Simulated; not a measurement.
All numbers below come from DFT PBE, scalar-relativistic, plane waves, PAW. All cells share a 420 eV cutoff and Γ-centred k meshes spaced at most about 0.3 Å⁻¹ (2π included). No spin polarisation.

All energies are static (0 K, no zero-point motion).

Compare these two cells of ZnCdS₂, each relaxed at this level.

A.

```
CELL_PARAMETERS angstrom
3.99635 0.00000 0.00000
0.00000 3.99635 0.00000
0.00000 0.00000 5.74377
ATOMIC_POSITIONS crystal
Zn 0.00000 0.00000 0.00000
Cd 0.50000 0.50000 0.50000
S 0.00000 0.50000 0.22488
S 0.50000 0.00000 0.77512
```

B.

```
CELL_PARAMETERS angstrom
3.99257 0.00000 0.00000
0.00000 6.99236 0.00000
0.00000 0.00000 6.57430
ATOMIC_POSITIONS crystal
Zn 0.00000 0.83873 0.49851
Zn 0.00000 0.16127 0.99851
Cd 0.50000 0.32925 0.50188
Cd 0.50000 0.67075 0.00188
S 0.00000 0.14836 0.35789
S 0.50000 0.68097 0.39173
S 0.00000 0.85164 0.85789
S 0.50000 0.31903 0.89173
```

**Question.** Which would you expect to be lower, and how large is the difference?

**Answer.** B is lower, by 5 meV/atom. A has Zn and Cd ordered on zinc blende sites, space group P-4m2 (No. 115), 22.9 Å³/atom and a gap of 1.37 eV on its mesh; B has Zn and Cd ordered on wurtzite sites, space group Pmc2_1 (No. 26), 22.9 Å³/atom and a gap of 1.43 eV. In A, Zn has 4 S at 2.38 Å; Cd has 4 S at 2.55 Å; around S lie 2 Zn at 2.38 Å and 2 Cd at 2.55 Å. In B, Zn is surrounded by 4 S at 2.35–2.39 Å; around Cd lie 4 S at 2.55–2.56 Å; around S on its first site lie 2 Zn at 2.35–2.36 Å and 2 Cd at 2.55 Å; 1 more site not described. Origin: A, invented, matching a Materials Project cell; B, invented. Shaken at random and relaxed again, A came back. The lowest form computed isn't among them: it has Zn and Cd ordered on wurtzite sites, space group Pna2_1 (No. 33), 22.9 Å³/atom and lies 6 meV/atom below the best shown. Checks on A: phonons real on a 2×2×1 q mesh, imaginary between its points (to 17i cm⁻¹, which can come from the interpolation).

Kohn–Sham gaps at this level usually fall short of measured ones. Cells without such a test can be saddle points. Some structure types and database cells were kept out of the candidates from the start, so a known form may be missing.
